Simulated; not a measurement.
Input

```yaml
crystal:
  lattice:
    - [14.0, 0.0, 0.0]
    - [0.0, 14.4, 0.0]
    - [0.0, 0.0, 14.8]
  atoms:
    - { symbol: Ir, position: [0.5, 0.5, 0.5], spin: 3.0 }
  symmetry: { detect: false, time_reversal: true }
hamiltonian:
  xc: rpbe
  pseudopotentials:
    kind: paw
    paw:
      Ir: "pseudopotentials/Ir.paw"
basis:
  ecutwfc: 420
  fft_grid_basis: typed
kpoints:
  mp_grid: { grid: [1, 1, 1], shift: [0, 0, 0] }
magnetization:
  spin_polarized: true
scf:
  occupations: { method: fermi_dirac, width: 0.01 }
```

Terminal output

```
Engine: dft, aarch64-unknown-linux-gnu
Pseudopotentials: kind: paw
Pseudopotential: Ir, paw, valence charge 17, recommended cutoff 420 eV (normal) 
Functional definition: RPBE
  parameter kappa = 0.804
  parameter beta = 0.06672455060314922
  exchange = rpbe_x(kappa = kappa, mu = beta*pi^2/3)
  correlation = pbe_c(beta = beta)
Crystal: 1 atoms, lattice volume = 2983.680 Å³
Basis set: ecut = 420 eV, 58327 PW (Γ)
Bands: 14, of which v1, the nominal top of the filled ones, is band 9 counted from 1 (8 counted from 0)
Symmetry: 1 space group operations
k-points: 1
Non-local potential: Ir, projectors of the file, l = 0: 3, l = 1: 2, l = 2: 2, l = 3: 1
PAW form: soft (Blöchl's): semilocal exchange-correlation on the pseudo side does not see the compensation charge
PAW frozen core: Ir, regenerated for the run's functional, and the local potential with it (the file was generated under x = pbe(κ = 0.804, μ = 0.2195149727645171), c = pbe(β = 0.06672455060314922))
PAW one-centre angular grid: Ir, 590 points (default); XC on 64 Gauss nodes
Initial density: superposition of atomic densities (neutral atoms: chi_scale 0, normalization atom)
Starting moments: Σ|m| = 3 μB on 1 of 1 site
Initial wavefunctions: pseudopotential atomic-orbital guess
Functional: x = rpbe, c = pbe(β = 0.06672455060314922)
iter 1 solved again at ethr=9.45e-4 eV; its pass at ethr=3.10e-3 eV (dr2=1.61e-1 eV) is discarded
SCF iter   1: F=—  HF=-11941.549074 eV  |F-HF|=—  |Δ(HF+E_count)|=         —  Δρ=1.42e-3 (↑5.33e-4 ↓1.42e-3)  dr2=1.61e-1  dr2_m=7.32e-3  M=3.000 μB ∫|m|=3.006 μB  β_m=0.30  ethr=9.45e-4  ⟨swp⟩=1.0  Hψ=235  notcnv=0
Mixer restart at iter 1: flushing history
SCF iter   2: F=—  HF=-11941.601577 eV  |F-HF|=—  |Δ(HF+E_count)|=   5.25e-2  Δρ=9.44e-4 (↑3.33e-4 ↓9.44e-4)  dr2=4.63e-2  dr2_m=6.92e-3  M=3.000 μB ∫|m|=3.006 μB  β_m=0.48  ethr=9.45e-4  ⟨swp⟩=2.0  Hψ=40  notcnv=0
SCF iter   3: F=—  HF=-11941.657266 eV  |F-HF|=—  |Δ(HF+E_count)|=   5.57e-2  Δρ=6.62e-4 (↑3.28e-4 ↓6.62e-4)  dr2=9.08e-3  dr2_m=6.14e-3  M=3.000 μB ∫|m|=3.005 μB  β_m=0.28  ethr=2.72e-4  ⟨swp⟩=3.5  Hψ=67  notcnv=0
SCF iter   4: F=—  HF=-11941.681928 eV  |F-HF|=—  |Δ(HF+E_count)|=   2.47e-2  Δρ=3.91e-4 (↑3.69e-4 ↓3.91e-4)  dr2=1.24e-3  dr2_m=3.57e-3  M=3.000 μB ∫|m|=3.004 μB  β_m=0.70  ethr=5.34e-5  ⟨swp⟩=4.5  Hψ=65  notcnv=0
SCF iter   5: F=—  HF=-11941.767340 eV  |F-HF|=—  |Δ(HF+E_count)|=         —  Δρ=6.88e-3 (↑3.44e-5 ↓6.88e-3)  dr2=3.18e-1  dr2_m=3.24e-1  M=3.000 μB ∫|m|=3.004 μB  β_m=0.70  ethr=7.31e-6  ⟨swp⟩=5.0  Hψ=96  notcnv=0
Mixer restart at iter 5: flushing history
...
SCF iter  17: F=—  HF=-11942.208698 eV  |F-HF|=—  |Δ(HF+E_count)|=   3.40e-5  Δρ=2.10e-5 (↑8.42e-6 ↓2.10e-5)  dr2=2.80e-5  dr2_m=2.75e-6  M=3.000 μB ∫|m|=3.019 μB  β_m=0.73  ethr=1.00e-7  ⟨swp⟩=2.0  Hψ=50  notcnv=0  defer=1
SCF iter  18: F=—  HF=-11942.208694 eV  |F-HF|=—  |Δ(HF+E_count)|=   4.43e-6  Δρ=9.43e-6 (↑3.12e-6 ↓9.43e-6)  dr2=3.26e-6  dr2_m=7.07e-7  M=3.000 μB ∫|m|=3.019 μB  β_m=0.74  ethr=1.00e-7  ⟨swp⟩=2.0  Hψ=43  notcnv=0  defer=1
SCF iter  19: F=—  HF=-11942.208694 eV  |F-HF|=—  |Δ(HF+E_count)|=   4.40e-7  Δρ=6.26e-6 (↑1.46e-6 ↓6.26e-6)  dr2=8.16e-7  dr2_m=3.40e-7  M=3.000 μB ∫|m|=3.019 μB  β_m=0.76  ethr=1.92e-8  ⟨swp⟩=2.0  Hψ=37  notcnv=0  defer=1
SCF iter  20: F=—  HF=-11942.208694 eV  |F-HF|=—  |Δ(HF+E_count)|=   6.34e-7  Δρ=4.02e-6 (↑5.72e-7 ↓4.02e-6)  dr2=3.24e-7  dr2_m=1.30e-7  M=3.000 μB ∫|m|=3.019 μB  β_m=0.88  ethr=4.80e-9  ⟨swp⟩=2.0  Hψ=44  notcnv=0  defer=1
SCF iter  21: F=—  HF=-11942.208694 eV  |F-HF|=—  |Δ(HF+E_count)|=   2.54e-7  Δρ=2.17e-6 (↑7.02e-7 ↓2.17e-6)  dr2=1.75e-7  dr2_m=3.63e-8  M=3.000 μB ∫|m|=3.019 μB  β_m=0.82  ethr=1.91e-9  ⟨swp⟩=2.0  Hψ=42  notcnv=0  defer=1
SCF iter  22: F=—  HF=-11942.208694 eV  |F-HF|=—  |Δ(HF+E_count)|=   6.35e-8  Δρ=1.64e-6 (↑2.36e-7 ↓1.64e-6)  dr2=5.00e-8  dr2_m=2.11e-8  M=3.000 μB ∫|m|=3.019 μB  β_m=0.91  ethr=1.03e-9  ⟨swp⟩=2.0  Hψ=43  notcnv=0  defer=1
SCF iter  23: F=—  HF=-11942.208695 eV  |F-HF|=—  |Δ(HF+E_count)|=   4.89e-8  Δρ=1.10e-6 (↑1.60e-7 ↓1.10e-6)  dr2=1.95e-8  dr2_m=9.09e-9  M=3.000 μB ∫|m|=3.019 μB  β_m=0.95  ethr=2.94e-10  ⟨swp⟩=2.5  Hψ=46  notcnv=0  defer=1
SCF iter  24: F=—  HF=-11942.208695 eV  |F-HF|=—  |Δ(HF+E_count)|=   2.58e-8  Δρ=1.00e-6 (↑2.57e-7 ↓1.00e-6)  dr2=2.58e-8  dr2_m=6.60e-9  M=3.000 μB ∫|m|=3.019 μB  β_m=0.98  ethr=1.15e-10  ⟨swp⟩=2.0  Hψ=45  notcnv=0  defer=1
SCF iter  25: F=—  HF=-11942.208695 eV  |F-HF|=—  |Δ(HF+E_count)|=   2.07e-8  Δρ=8.40e-7 (↑1.59e-7 ↓8.40e-7)  dr2=8.07e-9  dr2_m=5.47e-9  M=3.000 μB ∫|m|=3.019 μB  β_m=0.99  ethr=1.15e-10  ⟨swp⟩=2.0  Hψ=45  notcnv=0  defer=1
SCF iter  26: F=—  HF=-11942.208695 eV  |F-HF|=—  |Δ(HF+E_count)|=   3.75e-8  Δρ=9.69e-7 (↑1.22e-7 ↓9.69e-7)  dr2=1.30e-8  dr2_m=6.85e-9  M=3.000 μB ∫|m|=3.019 μB  β_m=0.99  ethr=4.75e-11  ⟨swp⟩=1.0  Hψ=82  notcnv=0
SCF iter  27: F=-11942.208695 eV  HF=-11942.208695 eV  |F-HF|=3.39e-9  |Δ(HF+E_count)|=   5.05e-8  Δρ=8.37e-7 (↑1.21e-7 ↓8.37e-7)  dr2=8.88e-9  dr2_m=5.41e-9  M=3.000 μB ∫|m|=3.019 μB  ethr=4.75e-11  ⟨swp⟩=3.0  Hψ=68  notcnv=0
SCF 1 converged in 27 iterations: F = -11942.208695 eV  dr2 = 8.88e-9
iteration 27: the least curvature of the free energy that was read at this close is 0.001 (0.097 in the run's own bands): near zero (its residual is 0.004), and the free energy falls along no way that was tried (none was if the reading's last walks met no value under 0.05)
SCF converged after 27 iterations
Magnetization: 3.0000 μB (10.0000 up, 7.0000 down)
Absolute magnetization: 3.0199 μB (∫|ρ↑−ρ↓|, with the PAW one-centre terms)
Spin contamination: 0.0034 ħ² per cell (⟨S²⟩ above its minimum at these occupations)
Per-site moments (μB) at R_I (Å): [(3.0000045523082393, 5.775)]
Free energy (F): -11942.208695 eV
Harris-Foulkes:  -11942.208695 eV  (|F-HF|=3.39e-9)
Internal energy: -11942.208692 eV  (E = F + TS)
E sigma→0 (E₀):  -11942.208693 eV
Entropy (-TS):   -0.000003 eV (-0.003 meV/atom)
Fermi energy:    -4.890933 eV
--- Per-component energies (eV) ---
  E_band       = -563.477178
  E_kinetic    = 618.166452
  E_local      = -4720.231162  (includes V_loc(G=0)·N_el)
  E_nonlocal   = 77.977806
  E_hartree    = 1992.818009
  E_xc         = -262.518204
  E_vxc        = -291.205584  (∫ρ·V_xc dr)
  E_paw        = -9238.626927  (= ΣΔE_a)
  E_vpaw       = -233.824875  (= ΣTr[D̂ρ^β])
  E_aug_tail   = 0.000070  (compensation charges beyond the density's cutoff)
  E_ewald      = -409.763215
  E_core_change = -0.031522  (= ΣΔE_core)
  E_smearing   = -0.000003  (= −TS)
  E_closure    = -0.000000  (closes the sum)
  Σ components = -11942.208695   (vs F -11942.208695, Δ=0.00e0)
--- Band table (eV) ---
  k-point 0 ↑: bands = ["-96.4768", "-53.6376", "-53.6372", "-53.3683", "-7.1251", "-7.1250", "-6.6073", "-6.2811", "-6.2809", "-5.7711", "-1.2061", "-1.2050", "-0.8612", "-0.0703"]
  k-point 0 ↓: bands = ["-95.3746", "-52.1675", "-52.1673", "-51.9609", "-5.2459", "-5.2459", "-5.0047", "-4.7771", "-4.3190", "-4.3188", "-0.6538", "-0.5660", "-0.5633", "0.0010"]
```

Launched by

```sh
dft run input.yaml --threads 4 --pin off --max-ram 8192MiB --backend cpu --events-out ev --progress --plain --runs-dir out
```

On 4 threads of Arm Neoverse V1 (shared host) this took about 57 s of wall time and 210 s of CPU time, with 1.6 GiB at the peak.
